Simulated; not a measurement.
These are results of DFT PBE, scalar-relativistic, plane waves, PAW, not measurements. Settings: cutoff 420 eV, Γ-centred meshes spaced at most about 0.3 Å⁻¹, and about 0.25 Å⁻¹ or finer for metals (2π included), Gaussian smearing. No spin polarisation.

These are static total energies at zero pressure.

Two forms of Au2S2O were relaxed alike.

A.

```cif
data_structure
_symmetry_space_group_name_H-M 'P4mm'
_symmetry_Int_Tables_number 99
_cell_length_a 4.1837
_cell_length_b 4.1837
_cell_length_c 8.0007
_cell_angle_alpha 90.000
_cell_angle_beta 90.000
_cell_angle_gamma 90.000
_cell_volume 140.04
loop_
_atom_site_label
_atom_site_type_symbol
_atom_site_symmetry_multiplicity
_atom_site_Wyckoff_symbol
_atom_site_fract_x
_atom_site_fract_y
_atom_site_fract_z
_atom_site_occupancy
S1 S 1 b 0.50000 0.50000 0.72806 1
S2 S 1 b 0.50000 0.50000 0.35003 1
Au1 Au 2 c 0.00000 0.50000 0.52431 1
O1 O 1 b 0.50000 0.50000 0.91418 1
```

B.

```cif
data_structure
_symmetry_space_group_name_H-M 'Immm'
_symmetry_Int_Tables_number 71
_cell_length_a 3.4744
_cell_length_b 5.3855
_cell_length_c 9.6430
_cell_angle_alpha 90.000
_cell_angle_beta 90.000
_cell_angle_gamma 90.000
_cell_volume 180.43
loop_
_atom_site_label
_atom_site_type_symbol
_atom_site_symmetry_multiplicity
_atom_site_Wyckoff_symbol
_atom_site_fract_x
_atom_site_fract_y
_atom_site_fract_z
_atom_site_occupancy
S1 S 4 j 0.50000 0.00000 0.82683 1
Au1 Au 4 i 0.50000 0.50000 0.84307 1
O1 O 2 d 0.00000 0.50000 0.00000 1
```

Task: Which form is favoured at zero pressure, and by what margin per atom?

Result: A is lower, by 293 meV/atom. A has space group P4mm (No. 99), 28.0 Å³/atom and no gap on its mesh; B has space group Immm (No. 71), 18.0 Å³/atom and no gap. Counting Au or S atoms around O (for each partner element, those within 1.25 times its shortest distance or 1.15 times the sum of covalent radii, where it is the nearest in units of that sum or under 1.3), A has O 1 and B has O 4. Both come from invented guesses.

No dispersion correction is applied, so the spacing and binding between layers, chains or molecules are poorly described (P4mm), and this can change margins and order among such cells. Spin–orbit coupling, which can matter for Au, is left out. Cells relaxed within their symmetry can be saddle points.
